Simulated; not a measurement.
YGa3O6 on the sites of the corundum structure (relaxed group R3) was relaxed with 3 functionals, cell and atoms free, the symmetry of the start kept (meshes: PBE 6×6×6, r2SCAN 6×6×6, PBEsol 6×6×6). These are computed values for a spin-unpolarised cell that may be hypothetical; none is a measurement.

The r2SCAN result:
```
CELL_PARAMETERS angstrom
2.59313 1.49715 4.56419
-2.59313 1.49715 4.56419
0.00000 -2.99429 4.56419
ATOMIC_POSITIONS crystal
Ga 0.85743 0.85743 0.85743
Ga 0.64752 0.64752 0.64752
Ga 0.35009 0.35009 0.35009
Y 0.12745 0.12745 0.12745
O 0.69398 0.49698 0.05904
O 0.94710 0.24370 0.57673
O 0.05904 0.69398 0.49698
O 0.49698 0.05904 0.69398
O 0.57673 0.94710 0.24370
O 0.24370 0.57673 0.94710
```

It is trigonal, R3 (No. 146); conventional cell a = 5.186 Å, c = 13.693 Å, 10.63 Å³ an atom. Around Ga lie 6 O at 1.95–2.09 Å; around Ga lie 6 O at 1.99–2.04 Å; around Ga lie 6 O at 1.92–2.08 Å; around Y lie 6 O at 2.17–2.40 Å; around O lie 3 Ga at 1.92–2.09 Å and 1 Y at 2.17 Å; around O lie 3 Ga at 1.95–2.08 Å and 1 Y at 2.40 Å.

(1) What lattice does PBE give?

(2) What lattice does PBEsol give?

Answers

(1) a = 5.249 Å, c = 13.927 Å; the volume differs by +4.2 % from r2SCAN's. Ga is surrounded by 6 O at 1.97–2.14 Å; Ga is surrounded by 6 O at 2.02–2.06 Å; Ga is surrounded by 6 O at 1.94–2.13 Å (further sites aren't listed).

(2) a = 5.190 Å, c = 13.698 Å; the volume differs by +0.2 % from r2SCAN's. Ga is surrounded by 6 O at 1.95–2.09 Å; Ga is surrounded by 6 O at 1.99–2.04 Å; Ga is surrounded by 6 O at 1.92–2.09 Å (further sites aren't listed).

Wall-clock times with 10 atoms in the input: PBE band structure, 21 s; PBE relaxation, 2.1 min; PBEsol relaxation, 2.1 min; r2SCAN relaxation, 2.7 min. They ran on 4 threads of Arm Neoverse N1. Launch command: `dft run input.yaml --threads 4 --pin off --max-ram 6451MiB --backend cpu --events-out ev --progress --plain --runs-dir out`. This isn't a like-for-like benchmark. The hosts were shared, so the times are rough. The program was a development build.
